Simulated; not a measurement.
# GdSn3 in the AuCu3-type structure

Method: PBE, scalar-relativistic; collinear spin; PAW, 420 eV, 8×8×8 k-mesh, Gaussian smearing of 0.05 eV; PAW files: the program's generated set soft_2.

```xyz
4
Lattice="4.7323 0.0000 0.0000 0.0000 4.7323 0.0000 0.0000 0.0000 4.7323" Properties=species:S:1:pos:R:3 pbc="T T T"
Gd    0.0000    0.0000    0.0000
Sn    0.0000    2.3662    2.3662
Sn    2.3662    2.3662    0.0000
Sn    2.3662    0.0000    2.3662
```

The compound is reported in the structure type of the start.

The geometry is fixed. Moments are started on Gd in several ways. q is the propagation vector of an order in a doubled cell, in units of this cell's reciprocal vectors; doubled cells take an equivalent mesh or are counted from a ferromagnetic run in the same cell, unless said otherwise. Energies count from the first row, the state in which the cell was relaxed.

The starts:
- ferromagnetic
- no spin polarisation
- antiparallel, q = (0, 0, 1/2)
- antiparallel, q = (0, 1/2, 1/2)
- antiparallel, q = (1/2, 1/2, 1/2)

(1) Which start ends lowest?

Answer:

(1) Lowest: antiparallel, q = (0, 0, 1/2), though «antiparallel, q = (0, 1/2, 1/2)» and «antiparallel, q = (1/2, 1/2, 1/2)» lie within 1.4 meV/atom, too near to part.

| start | largest typed moment (μB) | ΔE (meV/atom) | gap on the mesh (eV) | P (GPa) | final spin moments (μB) |
| --- | --- | --- | --- | --- | --- |
| ferromagnetic | 7.57 | 0.0 | metal | 0.0 | Gd 6.89 |
| no spin polarisation | 0.00 | 1804.4 | metal | -1.5 | none |
| antiparallel, q = (0, 0, 1/2) | 7.00 | -2.7 | metal | 0.0 | Gd 6.93, -6.93 |
| antiparallel, q = (0, 1/2, 1/2) | 7.00 | -1.9 | metal | 0.0 | Gd 6.92, -6.92 |
| antiparallel, q = (1/2, 1/2, 1/2) | 7.00 | -1.3 | metal | 0.1 | Gd 6.90, -6.90 |

The program marks the state without spin polarisation as possibly unstable.

The row without spin polarisation prices the pairing of the open shell's electrons, not a magnetic ordering energy.

Only orders that fit these small cells were tried, so the real crystal's order may be another.

Without a U the 4f levels of Gd lie too near the Fermi level, so their share of the states there, and what hangs on it, is overstated. Spin–orbit coupling is left out. Site moments are of spin, integrated over atomic spheres.

A lower state of the open shells can't be excluded.

Run times: 7 of the runs behind this (inputs of 4 to 8 atoms) took 12 s to 4.7 min of wall time each (median 25 s), on 2 threads of Arm Neoverse V2. Launch command: `dft run input.yaml --threads 2 --pin off --max-ram 2662MiB --backend cpu --events-out ev --progress --plain --runs-dir out`. The hosts were shared, so the times are rough. The program was a development build.
